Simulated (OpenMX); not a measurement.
AlRu in OpenMX: the effect of volume scale

AlRu:

```xyz
2
Lattice="2.7318 0.0000 0.0000 0.0000 2.7318 0.0000 0.0000 0.0000 3.7048" Properties=species:S:1:pos:R:3 pbc="T T T"
Al    1.3659    1.3659    1.8524
Ru    0.0000    0.0000    0.0000
```

The cell was built by a generator and needn't be a form met in nature.

Alike in all runs:

* Program: OpenMX 3.8.5
* Task: single point
* Functional: PBE
* Potentials or basis: OpenMX 2013 PBE set, Al7.0-s2p2d1, Ru7.0-s3p2d2, grid cutoff 400 Ry
* k mesh: 7 × 7 × 5
* Occupations: fermi-dirac, width 0.05 eV
* Spin: no spin polarisation

| volume scale | pressure (GPa) |
| --- | --- |
| 0.88 | 4.6 |
| 0.92 | -4.0 |
| 0.96 | -10.9 |
| 1 | -16.1 |
| 1.04 | -20.2 |
| 1.08 | ? |

What does the run with volume scale 1.08 give?

Pressure -23.4 GPa.

Worked out: A parabola through the other rows of the pressure, of slope -39.6 GPa per unit of volume scale there, extrapolates to -22.5 GPa, against the run's -23.4.

Caveats: the basis of atomic orbitals isn't converged, which shifts pressures, moduli and gaps.

Cost: 6 timed runs behind this (PBE single point; inputs of 2 atoms) needed 52 to 70 s of wall time each (median 64 s), on one thread of Arm Neoverse V2. Launch command: `openmx AlRu.dat -nt 1 > AlRu.std`. The hosts were shared, so the times are rough.
